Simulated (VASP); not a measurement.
CuF2:

```xyz
6
Lattice="-1.4683 2.5432 4.7375 2.9367 0.0000 4.7375 1.4683 2.5432 0.0000" Properties=species:S:1:pos:R:3 pbc="T T T"
Cu    0.0000    0.0000    0.0000
Cu    1.4683    2.5432    4.7375
F     2.9367    1.6955    5.9313
F     1.4683    4.2387    5.9313
F     1.4683    0.8477    3.5436
F     0.0000    3.3910    3.5436
```

The cell comes from a database or a generator and needn't be the stable form of this composition.

Base run:

```yaml
Program: VASP 6.6.1
Functional: PBEsol
Potentials_or_basis: VASP PAW PBE potentials, release 64 (Cu, F)
Cutoff: 520 eV
k_mesh: 7 × 7 × 7
Occupations: gaussian, width 0.05 eV
Spin: collinear spin, antiferromagnetic start
Starting_moments: "[0.6, -0.6, 0.0, 0.0, 0.0, 0.0] μB"
Hubbard_terms: Cu d U = 5 eV
```

Its results: band gap on the k mesh 1.76 eV; pressure -6.7 GPa; net moment 0.00 μB per cell; site moments Cu +0.81, -0.81; F -0.03, +0.03 μB; largest force 1.726 eV/Å.

Problem. The run is repeated on the same cell with these changes: hubbard terms from Cu d U = 5 eV to Cu d U = 4 eV; further incar settings from ALGO = Fast; EDIFF = 1e-06; NBANDS = 38 to ALGO = Fast; EDIFF = 1e-07. What comes out?

Solution. Band gap on the k mesh 1.27 eV; pressure -6.1 GPa; net moment 0.00 μB per cell; site moments Cu +0.79, -0.79; F -0.03, +0.03 μB; largest force 1.673 eV/Å.

Caveats: the PAW data sets were made with another functional, which shifts forces and pressure a little; an odd mesh through Γ misses points on the zone boundary, where band edges often lie.

Cost: of two timed runs behind this (PBEsol+U single point; inputs of 6 atoms), the shorter took 6.9 min of wall time and the longer 7 min, on one MPI rank of AMD EPYC 9R45 (Zen 5). Launch command: `mpirun -np 1 vasp_std > vasp.out`. The hosts were shared with other jobs.
